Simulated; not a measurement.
**ThCo5 (CaCu5-type structure)**

Computed with an electronic-structure code (plane waves, PAW, 420 eV cutoff): PBE, scalar-relativistic, collinear spin, 8×8×8 k-mesh, Gaussian smearing of 0.05 eV. The datasets are the program's generated set soft_2.

```
Th Co
1.0
     4.94640    0.00000    0.00000
    -2.47320    4.28371    0.00000
     0.00000    0.00000    4.01223
Th Co
1 5
Cartesian
  0.0000 0.0000 0.0000
  0.0000 2.8558 0.0000
  2.4732 1.4279 0.0000
  2.4732 0.0000 2.0061
  1.2366 2.1419 2.0061
  -1.2366 2.1419 2.0061
```

The start was a prototype's sites filled with these elements; the Crystallography Open Database holds the compound in this structure.

Magnetic state: ferromagnetic, site spin moments Th -0.19; Co 1.32, 1.46 μB.

The cell is relaxed to zero pressure at this level.

Path: Γ–M–K–Γ–A–L–H–A | L–M | H–K, with Γ = (0.000, 0.000, 0.000), M = (0.500, 0.000, 0.000), K = (0.333, 0.333, 0.000), A = (0.000, 0.000, 0.500), L = (0.500, 0.000, 0.500), H = (0.333, 0.333, 0.500) in reciprocal vectors of the calculation's cell.

Task: Is it a metal or an insulator, and if it has a gap, where are the band edges on this path?

Result: A metal: bands cross the Fermi level.

Bands as a text map, energy in eV from the Fermi level (dashes), each leg drawn with the same width, + spin up, o spin down, # both:
```
  3.71 |   ###+############     #o     #+#+    ++##+###     +##############
  3.43 |   +###############      +#############################+###########
  3.14 |##############+###########################o################oo##++++
  2.86 |o  oo#######oooo##o  oo    ##########################++++########oo
  2.57 | oo#############o##oo   o## ++     oooo##+ #o   ++ooooo####     o##
  2.29 |o ####ooooo  ++ ##o#oooo+        o#####ooooo#o    ##o## #oooo  o ++
  2.00 |o###o      #+  +oo###o##        o+o+#oo++++++ o   +++o #   ++oo +  
  1.71 |###  ++++++ oooo++ #o##oo      o+o+++++ooo oo+ o  ++++#++++ o#o#ooo
  1.43 | # ++     +++  ++++ #  +ooo  oo+#+     +oooooo+oo   o#  +  o  +++  
  1.14 |####ooooooooo##ooo####oo#oooooo#oooooooo#   +oooooooo o+ooo   + o##
  0.86 |o oooo          ooo# o## +#o#o#o#ooooo oo#o#o#o#o#oo ##o   oo#ooo  
  0.57 |ooo#o oooooooooo  oooooo##++##o#oooooooooo#++## ##oo## oooo##oo  oo
  0.29 |ooo #ooooooooooooo+o oo####ooo#####oooo####ooo##oooo#oo#ooo##oooooo
  0.00 |##ooo##oooooooooo#ooo###ooo#oo##ooo######oo#oo##oo##oooo##oo-+--ooo
 -0.29 |######################################oooooo##oo####ooooo##ooo#oo##
 -0.57 |o###o      +#o ##o###o###o  #o#o ++oo +++#o#++####oo+####  oooo++  
 -0.86 |  o##o       #####+#   o#o#++  ##oo#########o##+ +#####+   ####+###
 -1.14 |++++#+#######oo+#+#+++++#+########+#++###++################+++###oo
 -1.43 |##############################################################++###
 -1.71 |++##############+###+++  ++###################################++++#
 -2.00 |++++######o####o###+++#+##ooooo################ooo#################
 -2.29 |ooooo#++++###oo###ooooo# +#++++#++######o##o###+++#######++#o#++#oo
 -2.57 |######ooooo##+++###+##++#o +++++##+++++++++++#+++++++##oooo+++o#+++
 -2.86 |##o#+#############+####oo  +++++++######ooo##+++++#####+###ooo##o##
 -3.14 |  +######++++++#####   o#+++  ++++####++++++##+++ #########+++##+++
 -3.43 |###+#++++###++++##+#######oooooo###+++###  +++oooo+++##+ ++ +#++#++
 -3.71 |+###++++++++####++###++++ oooooooo####+++####ooooo###++++++##++++##
 -4.00 |###  +      +++++  o######+     ++    o##o ###+      +++     +   ++
        Γ      M      K      Γ      A      L      H      AL       MH      K
```

Run time: 57 s on 4 threads of Arm Neoverse V2, with other jobs on the host, peak memory 1.2 GiB.

No spin–orbit coupling, a notable omission for heavy elements. The run wasn't fully tested for a lower electronic state. Site moments are of spin, integrated over atomic spheres.
